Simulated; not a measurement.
# MoSe2: the cell at several levels of theory

How does the equilibrium cell of MoSe2 (CdI2 type) depend on the functional? It is relaxed with PBE-D3(BJ) and r2SCAN+rVV10. This is a trial cell built on a prototype, not taken from a measured structure, and it needn't be the compound's ground state.

Code: an electronic-structure code. PAW datasets, plane waves, zero pressure. Spin-unpolarised throughout. Whether this structure exists isn't addressed.

## 1. Starting point

This is the cell as the run starts from it, not yet at rest; its lengths are not the crystal's.

It is trigonal, P-3m1 (No. 164); conventional cell a = 4.110 Å, c = 6.310 Å, 30.77 Å³ an atom. Near Mo stand 6 Se at 2.90 Å; near Se stand 3 Mo at 2.90 Å.

The structure in full:

```cif
data_structure
_symmetry_space_group_name_H-M 'P 1'
_symmetry_Int_Tables_number 1
_cell_length_a 4.1098
_cell_length_b 4.1098
_cell_length_c 6.3100
_cell_angle_alpha 90.000
_cell_angle_beta 90.000
_cell_angle_gamma 120.000
_cell_volume 92.30
loop_
_atom_site_label
_atom_site_type_symbol
_atom_site_fract_x
_atom_site_fract_y
_atom_site_fract_z
_atom_site_occupancy
Mo1 Mo 0.00000 0.00000 0.00000 1
Se1 Se 0.33333 0.66667 0.26466 1
Se2 Se 0.66667 0.33333 0.73534 1
```

## 2. Relaxing with PBE-D3(BJ)

input.yaml reads:

```yaml
crystal:
  lattice:
    - [4.10982506, 0.0, 0.0]
    - [-2.05491253, 3.5592129071, 0.0]
    - [0.0, 0.0, 6.309956422]
  atoms:
    - { symbol: Mo, position: [0.0, 0.0, 0.0] }
    - { symbol: Se, position: [0.3333333333, 0.6666666667, 0.2646576457] }
    - { symbol: Se, position: [0.6666666667, 0.3333333333, 0.7353423543] }
kpoints:
  mp_grid: { grid: [6, 6, 4] }
hamiltonian:
  xc: pbe
  dispersion: d3bj
scf:
  occupations: { method: fermi_dirac, width: 0.02 }
relax:
  f_tol: 0.005
  cell: {}
output:
  write_density: true
  write_potential: true
  elf: true
  volumetric_format: npy
```

Started as:

```bash
$ dft run input.yaml --threads 2 --pin off --max-ram 2211MiB --backend cpu --events-out ev --progress --plain --runs-dir out
```

What it wrote:

```text
Warning: RAYON_NUM_THREADS=2 ignored (pool sized by the plan → 2); use --threads N
Engine: dft, aarch64-unknown-linux-gnu
Pseudopotentials: kind: paw
Pseudopotential: Mo, paw, valence charge 14, recommended cutoff 420 eV (normal), Mo.paw
Pseudopotential: Se, paw, valence charge 16, recommended cutoff 420 eV (normal), Se.paw
Functional definition: PBE
  parameter kappa = 0.804
  parameter beta = 0.06672455060314922
  exchange = pbe_x(kappa = kappa, mu = beta*pi^2/3)
  correlation = pbe_c(beta = beta)
Crystal: 3 atoms, lattice volume = 92.300 Å³
Basis set: ecut = 420 eV, 1785 PW (Γ), exchange–correlation on 60×60×90 points (8 copies of the dense FFT grid, shifted against one another)
Bands: 28, of which v1, the nominal top of the filled ones, is band 23 counted from 1 (22 counted from 0)
Symmetry: 12 space group operations
Space group: P-3m1 (ITA 164), of the structure as read, at distance tolerance 4.5e-5 Å
k-points: 24 of 144
Non-local potential: Mo, projectors of the file, l = 0: 3, l = 1: 2, l = 2: 2, l = 3: 1
Non-local potential: Se, projectors of the file, l = 0: 2, l = 1: 2, l = 2: 3, l = 3: 1
PAW form: soft (Blöchl's): semilocal exchange-correlation on the pseudo side does not see the compensation charge
PAW one-centre angular grid: Mo, 590 points (default); XC on 64 Gauss nodes
PAW one-centre angular grid: Se, 590 points (default); XC on 64 Gauss nodes
Initial density: superposition of atomic densities (neutral atoms: chi_scale 0, normalization atom), corrected by the library's trained network
Initial wavefunctions: pseudopotential atomic-orbital guess
Functional: x = pbe(κ = 0.804, μ = 0.2195149727645171), c = pbe(β = 0.06672455060314922)
SCF iter   1: F=—  HF=-15893.801999 eV  |F-HF|=—  |Δ(HF+E_count)|=         —  Δρ=1.04e-2  dr2=8.30e-2  ethr=1.77e-3  ⟨swp⟩=5.9  Hψ=2528  notcnv=0
preconditioner: auto → LDOS  [metal: Δε(μ)=0.029 eV  Ē_g=6.101 eV  σ=0.020 eV  W_gap=0.35  n_scr=22 (ndim 8)  ℏωp=16.4 eV  f_vac=0.092  D(μ)=2.77/eV (n_scr^D=22)  β→1.0]
SCF iter   2: F=—  HF=-15893.809288 eV  |F-HF|=—  |Δ(HF+E_count)|=   7.29e-3  Δρ=1.39e-2  dr2=9.40e-2  ethr=1.80e-4  ⟨swp⟩=2.5  Hψ=1405  notcnv=0
SCF iter   3: F=—  HF=-15893.792449 eV  |F-HF|=—  |Δ(HF+E_count)|=   1.68e-2  Δρ=2.17e-3  dr2=3.00e-3  ethr=1.80e-4  ⟨swp⟩=2.0  Hψ=769  notcnv=0
SCF iter   4: F=—  HF=-15893.792130 eV  |F-HF|=—  |Δ(HF+E_count)|=   3.19e-4  Δρ=5.51e-4  dr2=3.43e-4  ethr=6.53e-6  ⟨swp⟩=2.2  Hψ=905  notcnv=0
SCF iter   5: F=—  HF=-15893.792192 eV  |F-HF|=—  |Δ(HF+E_count)|=   6.13e-5  Δρ=2.16e-4  dr2=4.96e-5  ethr=7.45e-7  ⟨swp⟩=1.3  Hψ=683  notcnv=0
SCF iter   6: F=—  HF=-15893.792183 eV  |F-HF|=—  |Δ(HF+E_count)|=   8.36e-6  Δρ=1.11e-4  dr2=1.27e-5  ethr=1.08e-7  ⟨swp⟩=2.5  Hψ=874  notcnv=0
SCF iter   7: F=-15893.792182 eV  HF=-15893.792182 eV  |F-HF|=2.67e-8  |Δ(HF+E_count)|=   8.13e-7  Δρ=8.39e-6  dr2=3.74e-8  ethr=2.17e-10  ⟨swp⟩=7.0  Hψ=4449  notcnv=0
SCF 1 converged in 7 iterations: F = -15893.792182 eV  dr2 = 3.74e-8
relax step   1: F+E_penalty+E_count = -15893.79218237 eV  Δ(F+E_penalty+E_count) = +0.000e0 eV  max|allowed force component| = 2.141e0 eV/Å  Δτ_max = 0.0000 Å  P = -19.292 GPa  Ω = 92.300 Å³  (7 SCF iters, dr2 threshold 1.00e-7 eV, accepted)
Crystal: 3 atoms, lattice volume = 81.203 Å³
Basis set: ecut = 420 eV, 1617 PW (Γ), exchange–correlation on 60×60×90 points (8 copies of the dense FFT grid, shifted against one another)
Initial density: handed on by an earlier stage of this run
Initial wavefunctions: those handed on with the density
iter 1 solved again at ethr=1.00e-4 eV; its pass at ethr=3.10e-3 eV (dr2=4.61e-2 eV) is discarded
SCF iter   1: F=—  HF=-15895.488810 eV  |F-HF|=—  |Δ(HF+E_count)|=         —  Δρ=7.44e-3  dr2=4.52e-2  ethr=1.00e-4  ⟨swp⟩=1.6  Hψ=3358  notcnv=0
preconditioner: auto → LDOS  [insulator: Δε(μ)=0.055 eV  Ē_g=7.062 eV  σ=0.020 eV  W_gap=0.53  n_scr=22 (ndim 8)  ℏωp=17.5 eV  f_vac=0.100  D(μ)=3.03/eV (n_scr^D=22)  ε∞_Penn≈7.1  β→1.0]
SCF iter   2: F=—  HF=-15895.487057 eV  |F-HF|=—  |Δ(HF+E_count)|=   1.75e-3  Δρ=4.34e-3  dr2=1.20e-2  ethr=9.84e-5  ⟨swp⟩=2.5  Hψ=1034  notcnv=0
SCF iter   3: F=—  HF=-15895.485181 eV  |F-HF|=—  |Δ(HF+E_count)|=   1.88e-3  Δρ=2.08e-3  dr2=2.08e-3  ethr=2.61e-5  ⟨swp⟩=2.0  Hψ=1033  notcnv=0
SCF iter   4: F=—  HF=-15895.484791 eV  |F-HF|=—  |Δ(HF+E_count)|=   3.90e-4  Δρ=4.85e-4  dr2=1.66e-4  ethr=4.52e-6  ⟨swp⟩=2.8  Hψ=1176  notcnv=0
SCF iter   5: F=—  HF=-15895.484795 eV  |F-HF|=—  |Δ(HF+E_count)|=   4.16e-6  Δρ=9.59e-5  dr2=4.50e-6  ethr=3.61e-7  ⟨swp⟩=1.2  Hψ=711  notcnv=0
SCF iter   6: F=-15895.484799 eV  HF=-15895.484798 eV  |F-HF|=7.71e-8  |Δ(HF+E_count)|=   3.49e-6  Δρ=1.77e-5  dr2=1.35e-7  ethr=6.52e-10  ⟨swp⟩=7.0  Hψ=4686  notcnv=0
SCF 2 converged in 6 iterations: F = -15895.484799 eV  dr2 = 1.35e-7
relax step   2: F+E_penalty+E_count = -15895.48479852 eV  Δ(F+E_penalty+E_count) = -1.693e0 eV  max|allowed force component| = 6.433e-1 eV/Å  Δτ_max = 0.1414 Å  P = -14.117 GPa  Ω = 81.203 Å³  energy of the carried Pulay correction = +6.787e-4 eV  (6 SCF iters, dr2 threshold 3.00e-7 eV, accepted)
Crystal: 3 atoms, lattice volume = 72.440 Å³
Basis set: ecut = 420 eV, 1389 PW (Γ), exchange–correlation on 60×60×90 points (8 copies of the dense FFT grid, shifted against one another)
iter 1 solved again at ethr=1.60e-4 eV; its pass at ethr=3.10e-3 eV (dr2=7.36e-2 eV) is discarded
SCF iter   1: F=—  HF=-15896.098537 eV  |F-HF|=—  |Δ(HF+E_count)|=         —  Δρ=5.60e-3  dr2=7.46e-2  ethr=1.60e-4  ⟨swp⟩=1.2  Hψ=3798  notcnv=0
preconditioner: auto → LDOS  [insulator: Δε(μ)=0.119 eV  Ē_g=7.721 eV  σ=0.020 eV  W_gap=0.67  n_scr=22 (ndim 8)  ℏωp=18.5 eV  f_vac=0.081  D(μ)=1.98/eV (n_scr^D=22)  ε∞_Penn≈6.7  β→1.0]
SCF iter   2: F=—  HF=-15896.095926 eV  |F-HF|=—  |Δ(HF+E_count)|=   2.61e-3  Δρ=4.27e-3  dr2=4.39e-2  ethr=1.60e-4  ⟨swp⟩=3.1  Hψ=1025  notcnv=0
SCF iter   3: F=—  HF=-15896.088504 eV  |F-HF|=—  |Δ(HF+E_count)|=   7.42e-3  Δρ=1.07e-3  dr2=1.12e-3  ethr=9.54e-5  ⟨swp⟩=2.6  Hψ=985  notcnv=0  defer=2
SCF iter   4: F=—  HF=-15896.088240 eV  |F-HF|=—  |Δ(HF+E_count)|=   2.63e-4  Δρ=1.80e-4  dr2=1.36e-5  ethr=2.43e-6  ⟨swp⟩=2.2  Hψ=1090  notcnv=0  defer=2
SCF iter   5: F=—  HF=-15896.088249 eV  |F-HF|=—  |Δ(HF+E_count)|=   9.02e-6  Δρ=3.91e-5  dr2=1.24e-6  ethr=2.95e-8  ⟨swp⟩=2.0  Hψ=1201  notcnv=0  defer=2
SCF iter   6: F=-15896.088249 eV  HF=-15896.088249 eV  |F-HF|=1.02e-7  |Δ(HF+E_count)|=   1.20e-8  Δρ=1.46e-5  dr2=6.84e-8  ethr=6.52e-10  ⟨swp⟩=8.9  Hψ=5637  notcnv=0
WARN: dispersion: an atom stands within reach of a switch of its C6 between two reference coordination numbers of its element: through that C6 alone, e_disp changes by 0.025 eV or more while the distances to its neighbours run over a stretch of 0.05 Å that contains this geometry (sites counted from 0 in the run's list of atoms or, in a supercell that it derives, in that cell's: here a list of 3) — site 0 (Mo): coordination number 6.747 (about 6.51 to 6.98 with every neighbour 0.05 Å farther or nearer), switch near 6.499 between the references 11.056 (weight 1.00) and 1.942 (weight 0.00), e_disp changing by some 0.04 eV. This is how the published method behaves, and the energy and the forces stay consistent. Where you compare this geometry's total energy with another's, compare their components.e_disp too, and, where the geometries are yours to choose, keep both on one side of the switch, which a site's coordination number tells: a relaxation that ends in reach of it can search the other side under relax.adjacent_minimum: search, except where no move that the cell, the constraints and the symmetry allow carries the atom there
SCF 3 converged in 6 iterations: F = -15896.088249 eV  dr2 = 6.84e-8
relax step   3: F+E_penalty+E_count = -15896.08824927 eV  Δ(F+E_penalty+E_count) = -6.035e-1 eV  max|allowed force component| = 4.661e-1 eV/Å  Δτ_max = 0.0109 Å  P = -7.411 GPa  Ω = 72.440 Å³  energy of the carried Pulay correction = +1.280e-3 eV  (6 SCF iters, dr2 threshold 3.00e-7 eV, accepted)
[... 11 lines left out ...]
relax step   4: F+E_penalty+E_count = -15896.62776642 eV  Δ(F+E_penalty+E_count) = -5.395e-1 eV  max|allowed force component| = 3.433e-1 eV/Å  Δτ_max = 0.1093 Å  P = -4.567 GPa  Ω = 64.862 Å³  energy of the carried Pulay correction = +1.853e-3 eV  (6 SCF iters, dr2 threshold 3.00e-7 eV, accepted)
[... 13 lines left out ...]
relax step   5: F+E_penalty+E_count = -15896.88270750 eV  Δ(F+E_penalty+E_count) = -2.549e-1 eV  max|allowed force component| = 4.362e-3 eV/Å  Δτ_max = 0.1113 Å  P = -0.276 GPa  Ω = 57.909 Å³  energy of the carried Pulay correction = +2.431e-3 eV  (7 SCF iters, dr2 threshold 3.00e-7 eV, accepted)
[... 11 lines left out ...]
relax step   6: F+E_penalty+E_count = -15896.90705032 eV  Δ(F+E_penalty+E_count) = -2.434e-2 eV  max|allowed force component| = 9.507e-2 eV/Å  Δτ_max = 0.0287 Å  P = +1.226 GPa  Ω = 57.560 Å³  energy of the carried Pulay correction = +2.461e-3 eV  (6 SCF iters, dr2 threshold 3.00e-7 eV, accepted)
[... 11 lines left out ...]
relax step   7: F+E_penalty+E_count = -15896.91486283 eV  Δ(F+E_penalty+E_count) = -7.813e-3 eV  max|allowed force component| = 5.270e-2 eV/Å  Δτ_max = 0.0287 Å  P = +0.244 GPa  Ω = 59.000 Å³  energy of the carried Pulay correction = +2.337e-3 eV  (6 SCF iters, dr2 threshold 3.00e-7 eV, accepted)
[... 8 lines left out ...]
relax step   8: F+E_penalty+E_count = -15896.91495285 eV  Δ(F+E_penalty+E_count) = -9.002e-5 eV  max|allowed force component| = 4.866e-2 eV/Å  Δτ_max = 0.0022 Å  P = -0.280 GPa  Ω = 59.127 Å³  energy of the carried Pulay correction = +2.326e-3 eV  (4 SCF iters, dr2 threshold 3.00e-7 eV, accepted)
[... 8 lines left out ...]
relax step   9: F+E_penalty+E_count = -15896.91511564 eV  Δ(F+E_penalty+E_count) = -1.628e-4 eV  max|allowed force component| = 4.006e-4 eV/Å  Δτ_max = 0.0021 Å  P = +0.000 GPa  Ω = 59.076 Å³  energy of the carried Pulay correction = +2.330e-3 eV  (4 SCF iters, dr2 threshold 3.00e-7 eV, accepted)
Basis set: ecut = 420 eV, 1173 PW (Γ), exchange–correlation on 48×48×90 points (8 copies of the dense FFT grid, shifted against one another)
Initial wavefunctions: pseudopotential atomic-orbital guess (no wavefunctions were taken with the density)
iter 1 solved again at ethr=1.32e-7 eV; its pass at ethr=3.10e-3 eV (dr2=6.06e-5 eV) is discarded
SCF iter   1: F=—  HF=-15896.912984 eV  |F-HF|=—  |Δ(HF+E_count)|=         —  Δρ=3.38e-4  dr2=5.58e-6  ethr=1.32e-7  ⟨swp⟩=3.5  Hψ=4360  notcnv=0
preconditioner: auto → LDOS  [insulator: Δε(μ)=0.131 eV  Ē_g=8.503 eV  σ=0.020 eV  W_gap=0.74  n_scr=22 (ndim 8)  ℏωp=20.5 eV  f_vac=0.027  D(μ)=1.12/eV (n_scr^D=2)  ε∞_Penn≈6.8  β→1.0]
SCF iter   2: F=—  HF=-15896.913224 eV  |F-HF|=—  |Δ(HF+E_count)|=   2.41e-4  Δρ=3.45e-5  dr2=4.61e-7  ethr=1.21e-8  ⟨swp⟩=2.0  Hψ=1224  notcnv=0
SCF iter   3: F=—  HF=-15896.913224 eV  |F-HF|=—  |Δ(HF+E_count)|=   4.59e-7  Δρ=1.46e-5  dr2=1.50e-7  ethr=1.00e-9  ⟨swp⟩=2.2  Hψ=1236  notcnv=0
SCF iter   4: F=—  HF=-15896.913224 eV  |F-HF|=—  |Δ(HF+E_count)|=   1.68e-7  Δρ=4.82e-6  dr2=1.50e-8  ethr=3.27e-10  ⟨swp⟩=2.0  Hψ=1196  notcnv=0
SCF iter   5: F=—  HF=-15896.913224 eV  |F-HF|=—  |Δ(HF+E_count)|=   7.49e-9  Δρ=1.08e-6  dr2=2.25e-10  ethr=3.25e-11  ⟨swp⟩=2.1  Hψ=1219  notcnv=0
SCF iter   6: F=-15896.913224 eV  HF=-15896.913224 eV  |F-HF|=1.46e-11  |Δ(HF+E_count)|=   1.10e-9  Δρ=1.70e-7  dr2=9.02e-12  ethr=1.00e-12  ⟨swp⟩=6.0  Hψ=3151  notcnv=0
SCF 10 converged in 6 iterations: F = -15896.913224 eV  dr2 = 9.02e-12
relax step  10: F+E_penalty+E_count = -15896.91322417 eV  Δ(F+E_penalty+E_count) = +1.891e-3 eV  max|allowed force component| = 4.770e-4 eV/Å  Δτ_max = 0.0000 Å  P = +0.002 GPa  Ω = 59.076 Å³  stress off target by 1.13e-2 GPa  SCF on the basis re-selected at this cell (its energy is not comparable with the rows above)  (6 SCF iters)
basis re-selected at this cell: Δ(F+E_penalty+E_count) = +1.891e-3 eV, ΔP = +0.002 GPa vs the last step (what re-selecting the basis moved, of the pressure what is left beyond the Pulay correction that the steps carried, after the strain that the cell walked since its last selection, with what the two solves' SCF thresholds leave and, on support functions, any second-order correction that the steps lacked; it is no measure of the basis error at this ecutwfc). The dense FFT grid was sized anew with the basis: this SCF ran on 24×24×45 points, the steps before it on 30×30×45, so part of this shift can come from that change (see relax.cell in the input reference). This SCF's stress stands 1.13e-2 GPa from its target on what of the cell is left free (relax.cell.stress_tol is 5.00e-2 GPa) and its largest allowed force component is 4.77e-4 eV/Å (relax.f_tol is 5.00e-3 eV/Å): within both
SCF converged after 6 iterations
Free energy (F): -15896.913224 eV
Harris-Foulkes:  -15896.913224 eV  (|F-HF|=1.46e-11)
Internal energy: -15896.911799 eV  (E = F + TS)
E sigma→0 (E₀):  -15896.912512 eV
Entropy (-TS):   -0.001425 eV (-0.475 meV/atom)
Fermi energy:    13.275976 eV
--- Per-component energies (eV) ---
  E_band       = -793.458038
  E_kinetic    = 679.845357
  E_local      = -5660.214878  (includes V_loc(G=0)·N_el)
  E_nonlocal   = -1047.254874
  E_hartree    = 2683.965851
  E_xc         = -392.867280
  E_vxc        = -426.726602  (∫ρ·V_xc dr)
  E_paw        = -7024.456101  (= ΣΔE_a)
  E_vpaw       = 292.962463  (= ΣTr[D̂ρ^β])
  E_aug_tail   = -0.001152  (compensation charges beyond the density's cutoff)
  E_ewald      = -5134.485573
  E_disp       = -1.443149  (pairwise vdW)
  E_smearing   = -0.001425  (= −TS)
  E_closure    = 0.000000  (closes the sum)
  Σ components = -15896.913224   (vs F -15896.913224, Δ=0.00e0)
--- Forces (eV/Å), atoms counted from 1 ---
  atom   1  Mo     0.00000000     0.00000000     0.00000000
  atom   2  Se    -0.00000000     0.00000000     0.00047705
  atom   3  Se     0.00000000     0.00000000    -0.00047705
  max |Σ_I F_I| component: 5.42e-20 eV/Å
--- Stress (GPa, compression-positive) ---
       -0.002581       0.000000       0.000000
        0.000000      -0.002581      -0.000000
       -0.000000      -0.000000       0.011297
  P = ⅓ Tr σ = 0.0020 GPa (0.020 kbar)
--- Band table (eV; the first three rows and the last of 24) ---
  k-point 0: bands = ["-48.2888", "-34.9403", "-34.9403", "-34.9401", "-34.9401", "-34.9032", "-34.9032", "-34.9029", "-34.9029", "-34.8878", "-34.8872", "-22.4090", "-22.2649", "-22.2649", "-2.0137", "-0.7132", "6.3602", "10.2113", "10.2113", "11.5032", "11.7700", "12.5510", "12.5510", "13.9499", "13.9499", "16.4545", "16.4545", "18.9785"]
  k-point 1: bands = ["-48.2888", "-34.9403", "-34.9403", "-34.9401", "-34.9401", "-34.9032", "-34.9032", "-34.9028", "-34.9028", "-34.8877", "-34.8873", "-22.4090", "-22.2649", "-22.2649", "-1.8750", "-0.9287", "6.8421", "10.1611", "10.2226", "10.2226", "12.5279", "12.5474", "12.5474", "13.8585", "13.8585", "16.6063", "16.6063", "19.4965"]
  k-point 2: bands = ["-48.2888", "-34.9403", "-34.9403", "-34.9401", "-34.9401", "-34.9032", "-34.9032", "-34.9028", "-34.9028", "-34.8876", "-34.8874", "-22.4091", "-22.2649", "-22.2649", "-1.6244", "-1.2521", "7.6438", "9.0147", "10.2341", "10.2341", "12.5438", "12.5438", "12.7771", "13.7740", "13.7740", "16.7543", "16.7543", "19.7851"]
  k-point 23: bands = ["-48.2576", "-34.9380", "-34.9371", "-34.9371", "-34.9370", "-34.9050", "-34.9046", "-34.9046", "-34.9029", "-34.8847", "-34.8847", "-22.4682", "-22.4682", "-22.3367", "0.3658", "0.3658", "7.8492", "7.8492", "8.0547", "9.0517", "9.5436", "9.5436", "13.2550", "13.2550", "14.2667", "16.8674", "16.8674", "20.4113"]
--- Relaxed structure (9 steps of the walk, 9 accepted, 1 SCFs on fresh bases) ---
  F+E_penalty+E_count = -15896.91322417 eV   max|allowed force component| = 4.770e-4 eV/Å   (the final SCF, on the basis selected at the relaxed cell)
  cell:  # Å, volume = 59.0763 Å³
    - [3.2505898302266227, -6.068019190428296e-33, 1.984968394223086e-33]
    - [-1.6252949151133114, 2.815093370259601, -2.4491044830217592e-17]
    - [-2.7786855129031527e-33, -4.3418988872595957e-17, 6.45591950692725]
  atoms:
    - { symbol: Mo, position: [-5.3845817446339755e-34, 5.833855055872689e-35, -1.1454935660151054e-19] }
    - { symbol: Se, position: [0.3333333333333333, 0.6666666666666666, 0.2663984308101351] }
    - { symbol: Se, position: [0.6666666666666666, 0.3333333333333333, 0.7336015691898645] }
```

Run time: 13 s. Hardware: 2 threads of Arm Neoverse V2, shared host; peak memory 0.41 GiB.

The steps:

```
step  energy change (meV/atom)  largest force (eV/Å)  pressure (GPa)  volume (Å³/atom)
   1                       0.0                2.1413          -19.29            30.767
   2                    -564.2                0.6433          -14.12            27.068
   3                    -765.4                0.4661           -7.41            24.147
   4                    -945.2                0.3433           -4.57            21.621
   5                   -1030.2                0.0044           -0.28            19.303
   6                   -1038.3                0.0951            1.23            19.187
   7                   -1040.9                0.0527            0.24            19.667
   8                   -1040.9                0.0487           -0.28            19.709
   9                   -1041.0                0.0004            0.00            19.692
  10                   -1040.3                0.0005            0.00            19.692
```

Step 10 solves the same cell on a plane-wave basis chosen anew, so the energy can jump there without a move.

The table lists every geometry solved, with passes on a fresh basis, whose energies don't compare exactly with the rows above.

```
                       before   after    change
                a (Å)   4.110   3.251  -20.91 %
                c (Å)   6.310   6.456   +2.31 %
     volume (Å³/atom)  30.767  19.692  -36.00 %
shortest distance (Å)   2.902   2.546  -12.27 %
          space group   P-3m1   P-3m1      same
```

Density in a lattice plane of the grid's cell (edges 3.25 and 6.46 Å, at 0.000 of the third edge), which holds Mo.

Ten even steps from ' ' (0.02 e/Å³) to '@' (6.36 e/Å³):
```
@@%%++..          ..++%%
++==::              ::==
..                      
                        
                        
                        
                        
                        
                        
                        
                        
                        
                        
                        
                        
                        
..                      
++==::              ::==
@@%%++..          ..++%%
@@@@##::          ::##@@
```
Columns run along the first of these edges and rows up along the second, over one cell in 12 and 20 even steps from the bottom left corner. Atoms in the plane (fractional): Mo at (1.00, 1.00).

ELF in the same plane.

Values, 12 rows by 6 columns:
```
0.72 0.57 0.22 0.41 0.22 0.57
0.23 0.24 0.54 0.64 0.54 0.24
0.17 0.36 0.67 0.71 0.67 0.36
0.08 0.24 0.65 0.74 0.65 0.24
0.02 0.08 0.37 0.53 0.37 0.08
0.01 0.02 0.06 0.08 0.06 0.02
0.02 0.08 0.37 0.53 0.37 0.08
0.08 0.24 0.65 0.74 0.65 0.24
0.17 0.36 0.67 0.71 0.67 0.36
0.23 0.24 0.54 0.64 0.54 0.24
0.72 0.57 0.22 0.41 0.22 0.57
0.24 0.74 0.22 0.30 0.22 0.74
```
Columns run along the first of these edges and rows up along the second, over one cell in 6 and 12 even steps from the bottom left corner. Atoms in the plane (fractional): Mo at (1.00, 1.00).

Both are smooth fields of the valence electrons: close to the nuclei they are not physical.

The highest ELF values outside the cores: 0.88 beside Se, off the lines to its neighbours, 0.9 Å from Se; 0.77 in the shell around Se, 0.8 Å from Se.

[end of part 1 of 2]
